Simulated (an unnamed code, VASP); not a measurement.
## One calculation of Mg2H3, two programs

The input INCAR:

```
SYSTEM = Mg2H3
  PREC = Accurate
  ENCUT = 600
  EDIFF = 1E-6
  ISMEAR = 0
  SIGMA = 0.1
  LREAL = .False.
  LASPH = .True.
  NELM = 60
  ALGO = Normal
  ISIF = 3
  LWAVE = .False.
  LCHARG = .False.
  GGA = PE
  IBRION = 2
  NSW = 90
  EDIFFG = -0.04
```

KPOINTS

```
Automatic mesh
0
Gamma
  4 6 6
  0 0 0
```

The input POSCAR:

```
Mg2H3
1.0
    4.1115490200      0.0000000000      0.0000000000
    0.0000000000      3.4147997700      2.2105715800
    0.0000000000     -3.4147997700      2.2105715800
Mg H
2 3
Direct
    0.5000000000      0.0536961200      0.6838819300
    0.5000000000      0.6838819300      0.0536961200
    0.0000000000      0.6851083300      0.6851083300
    0.8205851500      0.1252257400      0.1252257400
    0.1794148500      0.1252257400      0.1252257400
```

Input for the unnamed code:

```yaml
crystal:
  lattice:
    - [4.11154902, 0.0, 0.0]
    - [0.0, 3.41479977, 2.21057158]
    - [0.0, -3.41479977, 2.21057158]
  atoms:
    - { symbol: Mg, position: [0.5, 0.05369612, 0.68388193] }
    - { symbol: Mg, position: [0.5, 0.68388193, 0.05369612] }
    - { symbol: H, position: [0.0, 0.68510833, 0.68510833] }
    - { symbol: H, position: [0.82058515, 0.12522574, 0.12522574] }
    - { symbol: H, position: [0.17941485, 0.12522574, 0.12522574] }
basis:
  ecutwfc: 420
kpoints:
  mp_grid: { grid: [4, 6, 6] }
hamiltonian:
  xc: pbe
scf:
  occupations: { method: gaussian, width: 0.1 }
  lower_state_search: "off"
output:
  forces: true
  stress: true
  eigenvalues: true
relax:
  adjacent_minimum: "off"
  f_tol: 0.04
  max_steps: 70
  cell: { stress_tol: 0.4 }
```

Alike in both runs: task relaxation of cell and atoms; functional PBE; k mesh 4 × 6 × 6; occupations gaussian, width 0.1 eV; no spin polarisation.

```csv
,VASP,unnamed code
version,VASP 6.6.1,unnamed code
potentials or method,"VASP PAW PBE potentials, release 64 (Mg, H)","scalar-relativistic, plane waves, PAW"
plane-wave cutoff (eV),600,420
valence electrons in the cell,7,23
```

```tsv
	VASP	unnamed code	unnamed code less VASP
gap on the k mesh at the Fermi level, each at its own relaxed structure (eV)	none	none	-
relaxed volume (Å³/atom)	14.45	14.69	+0.238
relaxed cell length with the largest relative difference (Å)	5.411	5.475	+0.0640
energy change over the relaxation (meV/atom)	-688	-695	-6.5
```

A gap of «none» marks a metal or a gap that the smearing closes. The two sets of potentials don't hold the same shells in valence.

Caveats: the k mesh is coarse (spacing up to 0.38 Å⁻¹), so the values aren't converged; the volume moved by over 15 % (VASP).

How long it took:

- unnamed code: 37 s of wall time on 1 thread of an AMD EPYC 9R14 (Zen 4), started by `dft run input.yaml --threads 1 --pin off --max-ram 2560MiB --backend cpu --events-out ev --progress --plain --runs-dir out`.

Each run was timed once on a host shared with other jobs, which can slow it. The unnamed code's time covers its whole relaxation, of 20 steps. The unnamed code was a development build.
